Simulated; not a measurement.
The calculation used an electronic-structure code, DFT PBE, scalar-relativistic, plane waves, PAW. All cells share a 420 eV cutoff and Γ-centred k meshes spaced about 0.3 Å⁻¹ or finer (0.25 for metals, 2π included). No spin polarisation.

All energies are static (0 K, no zero-point motion).

Compare these two cells of SiPdRu₅, each relaxed at this level.

A.

```
Si Ru Pd
1.0
     3.67974    0.00000    0.00000
     0.00000    3.67974    0.00000
     0.00000    0.00000    7.71649
Si Ru Pd
1 5 1
Direct
  0.00000 0.00000 0.00000
  0.00000 0.50000 0.74784
  0.50000 0.00000 0.74784
  0.00000 0.50000 0.25216
  0.50000 0.00000 0.25216
  0.50000 0.50000 0.00000
  0.00000 0.00000 0.50000
```

B.

```
Si Ru Pd
1.0
     3.95235    0.00000    0.00000
     0.00000    3.95235    0.00000
     0.00000    0.00000    6.45923
Si Ru Pd
1 5 1
Direct
  0.00000 0.00000 0.50000
  0.50000 0.50000 0.00000
  0.50000 0.00000 0.28455
  0.00000 0.50000 0.28455
  0.50000 0.00000 0.71545
  0.00000 0.50000 0.71545
  0.00000 0.00000 0.00000
```

Question: Which would you expect to be lower, and how large is the difference?

Answer: B is lower, by 213 meV/atom. A has space group P4/mmm (No. 123), 14.9 Å³/atom and no gap on its mesh; B has space group P4/mmm (No. 123), 14.4 Å³/atom and no gap. Counting Pd or Ru atoms around Si (for each partner element, those within 1.25 times its shortest distance or 1.15 times the sum of covalent radii, where it is the nearest in units of that sum or under 1.3; a plus sign parts groups by distance over the sum of covalent radii), A has Si 12 and B has Si 8+2. The denser one is the lower, and pressure would at first widen the difference. Even the lower one lies +0.08 eV/atom against the reference forms of the elements (uncorrected), so neither is stable at this level. Both come from trial cells of a structure search.

Trial moments fell under 0.15 μB along the way in P4/mmm; another start might hold them. With atoms moved at random, B came back. A had no clear such test and can be a saddle point.

Wall time of the runs, where recorded: PBE single point (2 runs, 7 atoms), 71 to 85 s each on one thread; PBE cell relaxation (2 runs, 7 atoms), 3.8 to 4 min each on one thread; PBE phonon run, 28 min on 3 threads. They ran on Intel Xeon at 2.5 GHz (Skylake/Cascade Lake). Launch command of the longest: `dft run input.yaml --threads 3 --pin off --max-ram 7680MiB --backend cpu --events-out ev --progress --plain --runs-dir out`. Each time covers all that its run computed. The hosts were shared, so the times are rough. The program was a development build.
